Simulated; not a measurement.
## What a change of settings does to a run on Na

The cell was built from the hcp type and relaxed in the same program; it needn't be a known or the stable phase. The listed cell was then made from it by scaling, straining or moving an atom.

First run: DFT, PBE, all-electron LAPW, scalar-relativistic.

Command: `dft run input.yaml --threads 1 --pin off --max-ram 2048MiB --backend cpu --events-out ev --progress --plain --runs-dir out` The run took 5.1 s on 1 thread of Arm Neoverse V1 (shared host).

```yaml
crystal:
  lattice:
    - [3.6979050863, 0.0, 0.0]
    - [-1.8489525431, 3.2024797456, 0.0]
    - [0.0, 0.0, 6.0092040701]
  atoms:
    - { symbol: Na, position: [0.3333333333, 0.6666666667, 0.25] }
    - { symbol: Na, position: [0.6666666667, 0.3333333333, 0.75] }
kpoints:
  mp_grid: { grid: [12, 12, 7] }
scf:
  occupations: { method: fermi_dirac, width: 0.08 }
hamiltonian:
  xc: pbe
  pseudopotentials: { kind: all_electron, lapw: { basis_error: 0.00025 } }
output:
  forces: true
  stress: true
  eigenvalues: true
```

Result: converged; pressure 0.36 GPa; no gap on the k mesh; 7 SCF iterations.

The input is then changed:

```diff
@@ -8,5 +8,5 @@
     - { symbol: Na, position: [0.6666666667, 0.3333333333, 0.75] }
 kpoints:
-  mp_grid: { grid: [12, 12, 7] }
+  mp_grid: { grid: [10, 10, 6] }
 scf:
   occupations: { method: fermi_dirac, width: 0.08 }
```

(1) What does the second run give?

## Answers

(1) It converged; energy at zero smearing -1.8 meV/atom from the first run; pressure 0.35 GPa; no gap on the k mesh; 7 SCF iterations.
